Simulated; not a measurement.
**YbO: frames of a relaxation, charge +1, started on one Yb with its shell distorted, atoms relaxed**

All numbers are calculated (PBE+U (Yb 5.5 eV), collinear spin, no spin-orbit coupling; PAW set soft_2, 420 eV, k-mesh 2×2×2 shifted by half a step), not measured.

Positions in Å and forces in eV/Å; free energies count from the last frame, uniform background for the charge.

```
32
Lattice="4.909 -4.909 -4.909 -4.909 -4.909 4.909 -4.909 4.909 -4.909" Properties=species:S:1:pos:R:3:forces:R:3 pbc="T T T" step=1 dE=0.104eV
Yb   -4.907    0.010   -2.456   -0.012   -0.123    0.033
Yb   -4.909   -2.455    0.000    0.003    0.024   -0.013
Yb    0.000    0.000   -2.455    0.000   -0.003    0.019
Yb   -2.455   -2.455    2.455   -0.020   -0.003    0.012
Yb    0.000   -2.455    0.000   -0.001    0.000   -0.025
Yb   -7.364    0.000    0.000    0.010    0.007    0.007
Yb   -2.455    2.455   -2.455    0.020   -0.002    0.003
Yb    0.000   -4.909   -2.455    0.008    0.003   -0.004
Yb   -2.455    0.000    0.000    0.000   -0.004    0.008
Yb    0.000   -7.364    0.000    0.009    0.005    0.001
Yb    0.000    0.000   -7.364   -0.004    0.017   -0.007
Yb   -2.455   -2.455   -2.455   -0.007    0.009    0.000
Yb    0.000   -2.455   -4.909   -0.006   -0.006    0.021
Yb   -2.455   -4.909    0.000    0.004    0.002    0.005
Yb    2.455   -2.455   -2.455    0.009    0.012    0.009
Yb   -2.455    0.000   -4.909    0.003   -0.008    0.000
O    -2.551   -0.009   -2.444    0.348    0.053   -0.065
O    -2.455   -2.455    0.000    0.002   -0.015    0.011
O    -2.356   -4.904    2.480   -0.346   -0.019   -0.136
O    -4.918    2.336   -2.458    0.047    0.479    0.000
O    -2.455    2.455   -4.909    0.002   -0.006    0.015
O    -4.906    0.005   -0.095   -0.020   -0.030    0.337
O    -4.909   -2.455    2.455   -0.015   -0.006   -0.005
O     2.455   -4.909   -2.455    0.019    0.004    0.011
O    -4.909   -4.909   -4.909    0.001   -0.001    0.019
O    -2.455   -2.455   -4.909    0.004    0.007    0.007
O    -2.455   -4.909   -2.455   -0.015   -0.020    0.032
O     0.000   -2.455   -2.455    0.008    0.002   -0.008
O     2.455   -2.455   -4.909    0.000    0.015    0.003
O     0.010   -4.909    0.091   -0.048    0.016   -0.299
O    -4.905   -2.347   -2.457   -0.020   -0.405    0.016
O     0.000    0.000   -4.909    0.017   -0.002   -0.006
```

```
32
Lattice="4.909 -4.909 -4.909 -4.909 -4.909 4.909 -4.909 4.909 -4.909" Properties=species:S:1:pos:R:3:forces:R:3 pbc="T T T" step=2 dE=0.027eV
Yb   -4.910   -0.001   -2.446    0.009    0.027   -0.086
Yb   -4.908   -2.459    0.005   -0.008    0.011   -0.010
Yb   -0.002    0.000   -2.451    0.006    0.009   -0.047
Yb   -2.454   -2.455    2.457    0.022   -0.011   -0.041
Yb    0.001   -2.449   -0.005   -0.004   -0.049    0.076
Yb   -7.367    0.001   -0.011    0.018   -0.005    0.093
Yb   -2.442    2.463   -2.452   -0.088   -0.058   -0.029
Yb    0.002   -4.909   -2.449   -0.017    0.001   -0.040
Yb   -2.453    0.000   -0.001    0.000    0.010    0.029
Yb    0.002   -7.363    0.002   -0.019    0.006    0.023
Yb    0.001    0.000   -7.363    0.000   -0.013   -0.015
Yb   -2.455   -2.450   -2.453   -0.005   -0.028   -0.025
Yb    0.000   -2.457   -4.901    0.008    0.019   -0.041
Yb   -2.461   -4.908   -0.015    0.039   -0.002    0.113
Yb    2.451   -2.459   -2.452    0.035    0.029   -0.037
Yb   -2.456    0.000   -4.917    0.013    0.015    0.073
O    -2.504    0.004   -2.456    0.142   -0.028    0.014
O    -2.454   -2.456    0.003   -0.005    0.017   -0.021
O    -2.407   -4.910    2.449   -0.131    0.003    0.038
O    -4.906    2.393   -2.456   -0.018    0.192    0.020
O    -2.453    2.454   -4.906   -0.002    0.009   -0.026
O    -4.909   -0.003   -0.040   -0.006   -0.001    0.101
O    -4.906   -2.455    2.457   -0.003    0.004    0.008
O     2.458   -4.910   -2.456   -0.023    0.001    0.011
O    -4.910   -4.907   -4.905    0.003   -0.009   -0.028
O    -2.453   -2.453   -4.907   -0.006   -0.004   -0.015
O    -2.455   -4.907   -2.460    0.013   -0.007    0.021
O     0.000   -2.454   -2.454    0.003   -0.005    0.013
O     2.455   -2.452   -4.907    0.000   -0.013   -0.011
O    -0.001   -4.905    0.054    0.012   -0.019   -0.165
O    -4.910   -2.411   -2.450    0.012   -0.109    0.006
O     0.000   -0.003   -4.909   -0.001    0.005    0.000
```

```
32
Lattice="4.909 -4.909 -4.909 -4.909 -4.909 4.909 -4.909 4.909 -4.909" Properties=species:S:1:pos:R:3:forces:R:3 pbc="T T T" step=4 dE=0.000eV
Yb   -4.909    0.000   -2.454    0.000    0.000    0.000
Yb   -4.909   -2.455    0.001    0.000   -0.001    0.000
Yb    0.000    0.000   -2.454    0.000    0.000    0.000
Yb   -2.454   -2.454    2.455    0.001   -0.001    0.000
Yb    0.000   -2.455    0.001    0.000    0.001    0.001
Yb   -7.363    0.000    0.001   -0.001    0.000    0.000
Yb   -2.454    2.454   -2.454    0.000    0.000    0.000
Yb    0.000   -4.909   -2.454    0.000    0.000    0.000
Yb   -2.454    0.000    0.001    0.001    0.000    0.000
Yb    0.000   -7.364    0.001    0.000   -0.001    0.000
Yb    0.000    0.000   -7.363    0.000    0.000    0.000
Yb   -2.454   -2.455   -2.454    0.000    0.000    0.000
Yb    0.000   -2.455   -4.908    0.000    0.001    0.000
Yb   -2.454   -4.909    0.001   -0.001    0.000   -0.001
Yb    2.455   -2.455   -2.454    0.000    0.000    0.000
Yb   -2.454    0.000   -4.908    0.001    0.000    0.000
O    -2.454    0.000   -2.454    0.001    0.001    0.001
O    -2.454   -2.455    0.001   -0.001    0.000    0.000
O    -2.454   -4.909    2.455   -0.001   -0.001    0.001
O    -4.909    2.454   -2.454    0.001    0.001    0.001
O    -2.454    2.455   -4.908    0.000    0.000   -0.001
O    -4.909    0.000    0.001    0.001    0.001   -0.001
O    -4.909   -2.455    2.455    0.000    0.001    0.000
O     2.455   -4.909   -2.454    0.000    0.000    0.000
O    -4.909   -4.909   -4.908    0.000    0.000   -0.001
O    -2.454   -2.455   -4.908    0.000    0.001    0.000
O    -2.454   -4.909   -2.453    0.000    0.000   -0.002
O     0.000   -2.455   -2.454    0.000    0.000    0.000
O     2.455   -2.455   -4.908    0.000    0.000    0.001
O     0.001   -4.909    0.001   -0.001   -0.001    0.001
O    -4.908   -2.454   -2.454   -0.001   -0.001   -0.001
O     0.000    0.000   -4.909    0.000    0.000    0.001
```

Caveats: a carrier lies in a band of the host or at its edge, so the energy may hold band filling; bands were filled unevenly over the k points at some point of the run; moments loosely converged; open f or d shells may hold a state above the lowest.

Cost: 5 timed runs behind this (1 unconverged or failed) lasted 0.59 s to 14 min of wall time each (median 2.6 s), on 8 threads of AMD EPYC 7R43 (Zen 3). Of these: PBE+U cell relaxation (2 atoms), 2.6 s; PBE+U single point (32 atoms), 6.3 s; PBE+U relaxation (32 atoms), 14 min. Launch command: `dft run input.yaml --threads 8 --pin off --max-ram 14336MiB --backend cpu --events-out ev --progress --plain --runs-dir out`. The times give a sense of scale, and aren't a controlled comparison. The machines were shared, so the times are rough. The program was a development build.
